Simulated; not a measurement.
CsCl-type RaSi

The computed numbers are results of PBE, scalar-relativistic (no spin polarisation) in a plane-wave PAW code at 600 eV, Γ-centred 8×8×8 mesh, 0.05 eV Gaussian smearing; PAW files: the program's generated set soft_2.

```cif
data_structure
_symmetry_space_group_name_H-M 'P 1'
_symmetry_Int_Tables_number 1
_cell_length_a 4.1225
_cell_length_b 4.1225
_cell_length_c 4.1225
_cell_angle_alpha 90.000
_cell_angle_beta 90.000
_cell_angle_gamma 90.000
_cell_volume 70.06
loop_
_atom_site_label
_atom_site_type_symbol
_atom_site_fract_x
_atom_site_fract_y
_atom_site_fract_z
_atom_site_occupancy
Ra1 Ra 0.00000 0.00000 0.00000 1
Si1 Si 0.50000 0.50000 0.50000 1
```

The structure was built from a prototype; whether the compound forms in it isn't claimed.

The geometry was relaxed with PBE and stays fixed; the gap of the first row includes a band path, the others are on their meshes. A negative pressure means that the level wants a smaller cell.

```tsv
level	k-mesh	gap (eV)	P (GPa)	rough cost (core-min)
PBE	8×8×8	metal	0.0	–
```

Question: One more run on this cell gave a gap of zero (metallic), a pressure of 0.3 GPa. Which level was it?
A. PBE with spin–orbit coupling (8×8×8)
B. r²SCAN (8×8×8)
C. PBEsol (8×8×8)
D. LDA (8×8×8)

Answer: B.

Question: One more run on this cell gave a gap of zero (metallic), a pressure of -0.2 GPa. Which level was it?
A. PBEsol (8×8×8)
B. PBE with spin–orbit coupling (8×8×8)
C. LDA (8×8×8)
D. r²SCAN (8×8×8)

Answer: B.

The levels offered and not asked for:
```
 level  k-mesh  gap (eV)  P (GPa)  rough cost (core-min)
PBEsol   8×8×8     metal     -1.7                   0.08
   LDA   8×8×8     metal     -2.6                   0.08
```

**Why the levels differ.**

To first order a pressure P at this geometry moves the equilibrium volume by ΔV/V ≈ P/B0, with B0 = 28 GPa from PBE's equation of state: PBE with spin–orbit coupling −0.25/28.1 = −0.9 %, about 34.7 Å³/atom; r²SCAN 0.34/28.1 = +1.2 %, about 35.5 Å³/atom; PBEsol −1.74/28.1 = −6.2 %, about 32.9 Å³/atom; LDA −2.58/28.1 = −9.2 %, about 31.8 Å³/atom (from 35.03). These are estimates, not relaxations, and those over 6 % overshoot where the cell shrinks, since it stiffens.

The pressures rise from LDA over PBEsol to PBE. The gradient terms favour an uneven density and so weaken the binding; PBEsol's are smaller than PBE's, and LDA has none.

Pressures are a third of the stress tensor's trace; costs are rough, on shared cores.
